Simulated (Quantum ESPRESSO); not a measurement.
**CaO (Lime): modes at Γ and the response to a field**

Which modes does CaO (Lime) have at the zone centre?

Calculated with Quantum ESPRESSO 7.5; DFT LDA, scalar-relativistic, plane waves, JTH PAW pseudopotentials.

### 1. The structure

It takes space group Fm-3m (No. 225, cubic). Conventional cell: a = 4.813 Å, b = 4.813 Å, c = 4.813 Å, α = 90.00°, β = 90.00°, γ = 90.00°. Nearest to Ca lie 6 O at 2.41 Å. Nearest to O lie 6 Ca at 2.41 Å. Farther neighbours and most contacts between anions are not listed.

As a file:

```cif
data_structure
_symmetry_space_group_name_H-M 'Fm-3m'
_symmetry_Int_Tables_number 225
_cell_length_a 4.8130
_cell_length_b 4.8130
_cell_length_c 4.8130
_cell_angle_alpha 90.000
_cell_angle_beta 90.000
_cell_angle_gamma 90.000
_cell_volume 111.49
loop_
_atom_site_label
_atom_site_type_symbol
_atom_site_symmetry_multiplicity
_atom_site_Wyckoff_symbol
_atom_site_fract_x
_atom_site_fract_y
_atom_site_fract_z
_atom_site_occupancy
Ca1 Ca 4 a 0.00000 0.00000 0.00000 1
O1 O 4 b 0.00000 0.50000 0.00000 1
```

### 2. A first look

A cheap run with smearing and empty bands tells whether the crystal has a gap, which decides between fixed occupations and smearing later on.

probe.in reads:

```
&control
   calculation = 'scf'
   prefix = 'x'
   outdir = './tmp'
   pseudo_dir = './pseudo'
   tprnfor = .true.
   tstress = .true.
   verbosity = 'high'
/
&system
   ibrav = 2
   celldm(1) = 9.09525184
   nat = 2
   ntyp = 2
   ecutwfc = 60.0
   ecutrho = 480.0
   occupations = 'smearing'
   smearing = 'gaussian'
   degauss = 0.01
/
&electrons
   conv_thr = 1.0d-07
   mixing_beta = 0.7
   electron_maxstep = 100
/
ATOMIC_SPECIES
 Ca     40.0780  Ca.upf
 O      15.9990  O.upf
ATOMIC_POSITIONS crystal
 Ca     0.000000000   0.000000000   0.000000000
 O      0.500000000   0.500000000   0.500000000
K_POINTS automatic
 6 6 6 0 0 0
```

Run with:

```
> OMP_NUM_THREADS=1 mpirun -n 4 pw.x -nk 4 -in probe.in > probe.out
```

Output:

```text
[banners, grids, parts of the stress and lines that vanish by symmetry left out]
Program PWSCF v.7.5
     file Ca.upf: wavefunction(s)  4S 3P 0P 3D 0D renormalized
     file O.upf: wavefunction(s)  0S 2P 0P renormalized
[...]
kinetic-energy cutoff     =      60.0000  Ry
     charge density cutoff     =     480.0000  Ry
     scf convergence threshold =      1.0E-07
[...]
Exchange-correlation= SLA PW NOGX NOGC
                           (   1   4   0   0   0   0   0)
[...]
48 Sym. Ops., with inversion, found
[...]
(     0          1          0      )
                  (     0          0          1      )
[...]
(  0.0000000  1.0000000  0.0000000 )
                  (  0.0000000  0.0000000  1.0000000 )
[...]
(     1          0         -1      )
                  (     0          0         -1      )
[...]
(  0.0000000 -1.0000000  0.0000000 )
[...]
(     0          1         -1      )
                  (     0          1          0      )
[...]
( -1.0000000  0.0000000  0.0000000 )
                  (  0.0000000  1.0000000  0.0000000 )
[...]
number of k points=    16  Gaussian smearing, width (Ry)=  0.0100
[...]
End of self-consistent calculation
[...]
the Fermi energy is     9.0137 ev
!    total energy              =    -171.23813772 Ry
[...]
convergence has been achieved in   9 iterations
[...]
atom    1 type  1   force =     0.00000000    0.00000000    0.00000000
     atom    2 type  2   force =     0.00000000    0.00000000    0.00000000
[...]
Total force =     0.000000     Total SCF correction =     0.000000
[...]
total   stress  (Ry/bohr**3)                   (kbar)     P=      -77.57
[...]
XML data file, charge density, pseudopotentials, collected wavefunctions

   JOB DONE.
```

It took 3 s on 4 MPI ranks of Arm Neoverse V1, shared host.

Numbers from this step:

| Quantity | Value |
| --- | --- |
| volume per atom | 13.94 Å³ |
| pressure | -7.757 GPa |
| gap on the k-mesh | 3.481 eV |

A gap of 3.5 eV opens on this mesh, so the crystal is taken as an insulator; the start stands at -7.8 GPa.

### 3. Relaxation

The relaxation runs at a cutoff a fifth above that of the response, since stress converges more slowly with the basis than frequencies do. Forces and stress are brought to rest with tight thresholds.

relax.in reads:

```
&control
   calculation = 'vc-relax'
   prefix = 'x'
   outdir = './tmp'
   pseudo_dir = './pseudo'
   tprnfor = .true.
   tstress = .true.
   forc_conv_thr = 2.0d-05
   etot_conv_thr = 1.0d-07
   nstep = 40
/
&system
   ibrav = 2
   celldm(1) = 9.09525184
   nat = 2
   ntyp = 2
   ecutwfc = 72
   ecutrho = 576.0
   occupations = 'fixed'
   nbnd = 10
/
&electrons
   conv_thr = 1.0d-11
   mixing_beta = 0.7
   electron_maxstep = 100
/
&ions
/
&cell
   press_conv_thr = 0.2
/
ATOMIC_SPECIES
 Ca     40.0780  Ca.upf
 O      15.9990  O.upf
ATOMIC_POSITIONS crystal
 Ca     0.000000000   0.000000000   0.000000000
 O      0.500000000   0.500000000   0.500000000
K_POINTS automatic
 8 8 8 0 0 0
```

Run with:

```
> OMP_NUM_THREADS=1 mpirun -n 4 pw.x -nk 4 -in relax.in > relax.out
```

Output:

```text
[banners, grids, parts of the stress and lines that vanish by symmetry left out]
[banner, memory and clock lines left out]
Program PWSCF v.7.5

[...]
kinetic-energy cutoff     =      72.0000  Ry
     charge density cutoff     =     576.0000  Ry
     scf convergence threshold =      1.0E-11
[...]
energy convergence thresh.=      1.0E-07
     force convergence thresh. =      2.0E-05
     press convergence thresh. =      2.0E-01
     Exchange-correlation= SLA PW NOGX NOGC
                           (   1   4   0   0   0   0   0)
[...]
48 Sym. Ops., with inversion, found
[...]
number of k points=    29
[...]
End of self-consistent calculation
[...]
highest occupied, lowest unoccupied level (ev):     7.2704   10.7523
!    total energy              =    -171.23885956 Ry
[...]
convergence has been achieved in  19 iterations
[...]
atom    1 type  1   force =     0.00000000    0.00000000    0.00000000
     atom    2 type  2   force =     0.00000000    0.00000000    0.00000000
     Total force =     0.000000     Total SCF correction =     0.000000
[...]
total   stress  (Ry/bohr**3)                   (kbar)     P=      -74.50
[...]
number of bfgs steps    =   0
[...]
CELL_PARAMETERS (alat=  9.09525184)
[...]
ATOMIC_POSITIONS (crystal)
Ca              -0.0000000000        0.0000000000       -0.0000000000
O                0.5000000000        0.5000000000        0.5000000000
[...]
New effective cutoffs (rho, wfc):  589.42   73.83
[...]
End of self-consistent calculation
[...]
highest occupied, lowest unoccupied level (ev):     7.7008   11.1628
!    total energy              =    -171.24150634 Ry
[...]
convergence has been achieved in  14 iterations
[...]
atom    1 type  1   force =    -0.00000000    0.00000000    0.00000000
     atom    2 type  2   force =    -0.00000000   -0.00000000    0.00000000
     Total force =     0.000000     Total SCF correction =     0.000000
[...]
total   stress  (Ry/bohr**3)                   (kbar)     P=      -34.46
[...]
number of bfgs steps    =   1
[...]
CELL_PARAMETERS (alat=  9.09525184)
[...]
ATOMIC_POSITIONS (crystal)
Ca               0.0000000000        0.0000000000        0.0000000000
O                0.5000000000        0.5000000000        0.5000000000
[...]
New effective cutoffs (rho, wfc):  602.03   75.41
[...]
End of self-consistent calculation
[...]
highest occupied, lowest unoccupied level (ev):     8.0724   11.5121
!    total energy              =    -171.24210513 Ry
[...]
convergence has been achieved in  14 iterations
[...]
atom    1 type  1   force =    -0.00000000   -0.00000000    0.00000000
     atom    2 type  2   force =     0.00000000    0.00000000   -0.00000000
     Total force =     0.000000     Total SCF correction =     0.000000
[...]
total   stress  (Ry/bohr**3)                   (kbar)     P=        4.46
[...]
number of bfgs steps    =   2
[...]
CELL_PARAMETERS (alat=  9.09525184)
[...]
ATOMIC_POSITIONS (crystal)
[...]
New effective cutoffs (rho, wfc):  600.59   75.23
[...]
End of self-consistent calculation
[...]
highest occupied, lowest unoccupied level (ev):     8.0298   11.4723
!    total energy              =    -171.24211418 Ry
[...]
convergence has been achieved in  11 iterations
[...]
atom    1 type  1   force =     0.00000000   -0.00000000   -0.00000000
     atom    2 type  2   force =    -0.00000000   -0.00000000    0.00000000
     Total force =     0.000000     Total SCF correction =     0.000000
[...]
total   stress  (Ry/bohr**3)                   (kbar)     P=       -0.22
[...]
number of bfgs steps    =   3
[...]
CELL_PARAMETERS (alat=  9.09525184)
[...]
ATOMIC_POSITIONS (crystal)
[...]
New effective cutoffs (rho, wfc):  600.66   75.24
[...]
End of self-consistent calculation
[...]
highest occupied, lowest unoccupied level (ev):     8.0318   11.4741
!    total energy              =    -171.24211420 Ry
[...]
convergence has been achieved in   8 iterations
[...]
atom    1 type  1   force =     0.00000000    0.00000000   -0.00000000
     atom    2 type  2   force =     0.00000000    0.00000000   -0.00000000
     Total force =     0.000000     Total SCF correction =     0.000000
[...]
total   stress  (Ry/bohr**3)                   (kbar)     P=       -0.00
[...]
bfgs converged in   5 scf cycles and   4 bfgs steps
[...]
End of BFGS Geometry Optimization
     Final enthalpy           =    -171.2421142024 Ry
     File ./tmp/x.bfgs deleted, as requested
[...]
CELL_PARAMETERS (alat=  9.09525184)
[...]
ATOMIC_POSITIONS (crystal)
Ca               0.0000000000        0.0000000000       -0.0000000000
O                0.5000000000        0.5000000000        0.5000000000
[...]
Final scf calculation at the relaxed structure.
[...]
kinetic-energy cutoff     =      72.0000  Ry
     charge density cutoff     =     576.0000  Ry
     scf convergence threshold =      1.0E-13
[...]
press convergence thresh. =      2.0E-01
     Exchange-correlation= SLA PW NOGX NOGC
                           (   1   4   0   0   0   0   0)
[...]
48 Sym. Ops., with inversion, found
[...]
number of k points=    29
[...]
End of self-consistent calculation
[...]
highest occupied, lowest unoccupied level (ev):     8.0318   11.4742
!    total energy              =    -171.24207451 Ry
[...]
convergence has been achieved in  26 iterations
[...]
atom    1 type  1   force =     0.00000000    0.00000000    0.00000000
     atom    2 type  2   force =    -0.00000000   -0.00000000   -0.00000000
     Total force =     0.000000     Total SCF correction =     0.000000
[...]
total   stress  (Ry/bohr**3)                   (kbar)     P=       -0.38
[...]
XML data file, charge density, pseudopotentials, collected wavefunctions
```

Wall time 39 s (4 MPI ranks).

The steps of the relaxation:

```csv
step,energy less that of the first step (eV),largest force (eV/Å),pressure (GPa),volume (Å³)
1,0.0000,0.0000,-7.45,27.87
2,-0.0360,0.0000,-3.45,26.83
3,-0.0442,0.0000,0.45,25.99
4,-0.0443,0.0000,-0.02,26.08
5,-0.0443,0.0000,0.00,26.08
6,-0.0437,0.0000,-0.04,26.08
```

```csv
"conventional cell, symmetrised",before,after,change
a (Å),4.813,4.707,-2.2 %
b (Å),4.813,4.707,-2.2 %
c (Å),4.813,4.707,-2.2 %
volume (Å³/atom),13.94,13.04,-6.4 %
```

Final coordinates:

```xyz
2
Lattice="-2.3537 0.0000 2.3537 0.0000 2.3537 2.3537 -2.3537 2.3537 0.0000" Properties=species:S:1:pos:R:3 pbc="T T T"
Ca    0.0000    0.0000    0.0000
O    -2.3537    2.3537    2.3537
```

The last row of the table of steps is pw.x's closing run on a basis chosen anew for the final cell, so its energy can jump.

Read from the output:

```
volume per atom   : 13.04 Å³
pressure          : -0.038 GPa
gap on the k-mesh : 3.442 eV
```

The volume changes by -6.4 % from the cell with which this run began.

### 4. Ground state

The response is built on this ground state, so it is converged far tighter than an energy would need. With a gap, occupations are fixed, which also allows the response to an electric field.

scf.in reads:

```
&control
   calculation = 'scf'
   prefix = 'x'
   outdir = './tmp'
   pseudo_dir = './pseudo'
   tprnfor = .true.
   tstress = .true.
/
&system
   ibrav = 2
   celldm(1) = 8.89566003
   nat = 2
   ntyp = 2
   ecutwfc = 60.0
   ecutrho = 480.0
   occupations = 'fixed'
   nbnd = 10
/
&electrons
   conv_thr = 1.0d-12
   mixing_beta = 0.7
   electron_maxstep = 100
/
ATOMIC_SPECIES
 Ca     40.0780  Ca.upf
 O      15.9990  O.upf
ATOMIC_POSITIONS crystal
 Ca     0.000000000   0.000000000   0.000000000
 O      0.500000000   0.500000000   0.500000000
K_POINTS automatic
 8 8 8 0 0 0
```

Run with:

```
> OMP_NUM_THREADS=1 mpirun -n 4 pw.x -nk 4 -in scf.in > scf.out
```

Output:

```text
[banners, grids, parts of the stress and lines that vanish by symmetry left out]
[banner, memory and clock lines left out]
Program PWSCF v.7.5

[...]
kinetic-energy cutoff     =      60.0000  Ry
     charge density cutoff     =     480.0000  Ry
     scf convergence threshold =      1.0E-12
[...]
Exchange-correlation= SLA PW NOGX NOGC
                           (   1   4   0   0   0   0   0)
[...]
48 Sym. Ops., with inversion, found
[...]
number of k points=    29
[...]
End of self-consistent calculation
[...]
highest occupied, lowest unoccupied level (ev):     8.0319   11.4743
!    total energy              =    -171.24135140 Ry
[...]
convergence has been achieved in  17 iterations
[...]
atom    1 type  1   force =     0.00000000    0.00000000    0.00000000
     atom    2 type  2   force =     0.00000000    0.00000000    0.00000000
     Total force =     0.000000     Total SCF correction =     0.000000
[...]
total   stress  (Ry/bohr**3)                   (kbar)     P=       -3.49
[...]
XML data file, charge density, pseudopotentials, collected wavefunctions
```

Wall time 5.2 s (4 MPI ranks); 20 s of CPU time.

This step gave:

```
pressure : -0.3490 GPa
```

The cell stands at -0.35 GPa, close enough for stiff modes, while soft ones can move.

(Part 1 of 4 ends here.)

[Host names and launcher messages were left out of these logs when they were recorded.]

[Logs are printed without paths, hosts, clocks, repeated set-up lines and the standing remarks that a program may print on its own settings, such as how far it seeks lower states.]

[Hosts, paths, dates, database ids (printed as entryN), source tags and the programs' standing remarks are cut or masked in the printed files.]
